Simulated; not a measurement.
A crystal relaxed with r2SCAN has space group P3m1 (No. 156) and a = 4.113 Å, c = 10.091 Å.

```tsv
atom	site	x	y	z
Xx	1a	0.0000	0.0000	0.9935
Xx	1c	0.6667	0.3333	0.6726
In	1b	0.3333	0.6667	0.3352
As	1c	0.6667	0.3333	0.9167
As	1b	0.3333	0.6667	0.5966
As	1a	0.0000	0.0000	0.2354
```

With r2SCAN the gap is 1.38 eV and direct, at Γ. The HSE06 gap is direct at Γ: 1.64 eV. The PBE gap is direct at Γ: 0.84 eV. Meshes: r2SCAN 12×12×4, HSE06 6×6×2, PBE 12×12×4.

Task: Which element is Xx?
A. Al
B. Ga
C. B
D. Tl

Result: A. Xx is Al: Al2InAs3, ordered on the zincblende lattice (P3m1) with 6 atoms a cell. Al is surrounded by 4 As at 2.44–2.50 Å; Al is surrounded by 4 As at 2.46–2.50 Å; In is surrounded by 4 As at 2.58–2.64 Å; As is surrounded by 4 Al at 2.46–2.50 Å; As is surrounded by 3 Al at 2.50 Å and 1 In at 2.64 Å; As is surrounded by 1 Al at 2.44 Å and 3 In at 2.58 Å.

Values at 0 K without nuclear motion; spin polarisation is off, and the phase may be a hypothetical one.

Spin-orbit coupling is left out, which matters wherever the heavy atoms make up the band edges.

The meshes of the hybrids are coarse, so their gaps aren't converged to the digits shown.

Run times: 6 timed runs behind this (inputs of 6 atoms) took 4.8 to 64 s of wall time each (median 7.9 s), on 4 threads of AMD EPYC 9B45 (Zen 5). For example: PBE band structure, 4.8 s; HSE06 single point, 61 s. The times give a sense of scale, and aren't a controlled comparison. The hosts were shared with other jobs. The program was a development build.
